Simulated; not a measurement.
**MgGeP2: the band gap up the ladder of functionals**

One table from this session's results is given with a row withheld; the runs are named, their logs left out.

Code: an electronic-structure code. PAW datasets, plane waves. All values are calculated for a non-magnetic cell, which may be hypothetical.

### Starting point

The cell was relaxed beforehand with r2SCAN.

It is trigonal, P3m1 (No. 156); conventional cell a = 3.965 Å, c = 6.636 Å, 22.58 Å³ an atom. Mg has 4 P at 2.43–2.63 Å; Ge has 4 P at 2.23–2.48 Å; P has 3 Ge at 2.48 Å and 1 Mg at 2.63 Å; P has 1 Ge at 2.23 Å and 3 Mg at 2.43 Å.

Structure file:

```cif
data_structure
_symmetry_space_group_name_H-M 'P 1'
_symmetry_Int_Tables_number 1
_cell_length_a 3.9646
_cell_length_b 3.9646
_cell_length_c 6.6362
_cell_angle_alpha 90.000
_cell_angle_beta 90.000
_cell_angle_gamma 120.000
_cell_volume 90.33
loop_
_atom_site_label
_atom_site_type_symbol
_atom_site_fract_x
_atom_site_fract_y
_atom_site_fract_z
_atom_site_occupancy
Mg1 Mg 0.33333 0.66667 0.98336 1
Ge1 Ge 0.66667 0.33333 0.52536 1
P1 P 0.33333 0.66667 0.37999 1
P2 P 0.66667 0.33333 0.86129 1
```

Set-up of the first run:

Input file input.yaml:

```yaml
crystal:
  lattice:
    - [3.9646071178, 0.0, 0.0]
    - [-1.9823035589, 3.4334504801, 0.0]
    - [0.0, 0.0, 6.6361807066]
  atoms:
    - { symbol: Mg, position: [0.3333333333, 0.6666666667, -0.0166401789] }
    - { symbol: Ge, position: [0.6666666667, 0.3333333333, 0.5253594235] }
    - { symbol: P, position: [0.3333333333, 0.6666666667, 0.3799920367] }
    - { symbol: P, position: [0.6666666667, 0.3333333333, 0.8612887187] }
kpoints:
  mp_grid: { grid: [12, 12, 4] }
  band_path:
    path:
      - [[0.0, 0.0, 0.0], [0.5, -1.333305923084e-17, -3.65512134659e-18], [0.3333333333333, 0.3333333333333, -2.436747564393e-18], [0.0, 0.0, 0.0], [-1.250863968815e-35, -1.917970607965e-35, 0.5], [0.5, -1.300627603304e-17, 0.5], [0.3333333333333, 0.3333333333333, 0.5], [-1.250863968815e-35, -1.917970607965e-35, 0.5]]
      - [[0.5, -1.300627603304e-17, 0.5], [0.5, -1.333305923084e-17, -3.65512134659e-18]]
      - [[0.3333333333333, 0.3333333333333, 0.5], [0.3333333333333, 0.3333333333333, -2.436747564393e-18]]
    npoints: 10
hamiltonian:
  xc: pbe
scf:
  occupations: { method: fermi_dirac, width: 0.02 }
  n_extra_bands: 5
output:
  forces: true
  stress: true
  eigenvalues: true
  write_density: true
  write_potential: true
  elf: true
  volumetric_format: npy
```

Run with:

```bash
$ dft run input.yaml --threads 2 --pin off --max-ram 2211MiB --backend cpu --events-out ev --progress --plain --runs-dir out
```

Among the steps run: PBE bands along the symmetry lines; r2SCAN at the same geometry; HSE06 at the same geometry; PBE+SOC; Single point with PBE0; Single point with LDA.

One table of the session follows, with a row left open; its other results are not shown here.

| level | gap (eV) |
| --- | --- |
| PBE | -0.12 |
| r2SCAN | -0.12 |
| HSE06 | 0.00 |
| PBE+SOC | ? |
| PBE0 | 0.00 |
| LDA | -0.12 |

**Question.** Estimate the row for PBE+SOC.

**Answer.** gap (eV): -0.08. In the column «gap (eV)» it lies between LDA (-0.12) and HSE06 (0.00).

Meshes: PBE 12×12×4, r2SCAN 12×12×4, HSE06 6×6×4, PBE+SOC 12×12×4, PBE0 6×6×4, LDA 12×12×4.

What this shows: Every level leaves the bands touching or overlapping.

Caveats from the session: Warnings in the runs' records: stress exchange threshold loose, stress scf threshold loose, filled band counts differ across k points.

Timing: 6 timed runs behind this (inputs of 4 atoms) took 18 s to 7.6 min of wall time each (median 65 s), on 2 threads of Intel Xeon at 2.5 GHz (Skylake/Cascade Lake). For example: LDA single point, 18 s; PBE band structure, 24 s; r2SCAN single point, 39 s; PBE0 single point, 5.8 min; HSE06 single point, 7.6 min. This isn't a like-for-like benchmark. The hosts were shared with other jobs. The program was a development build.
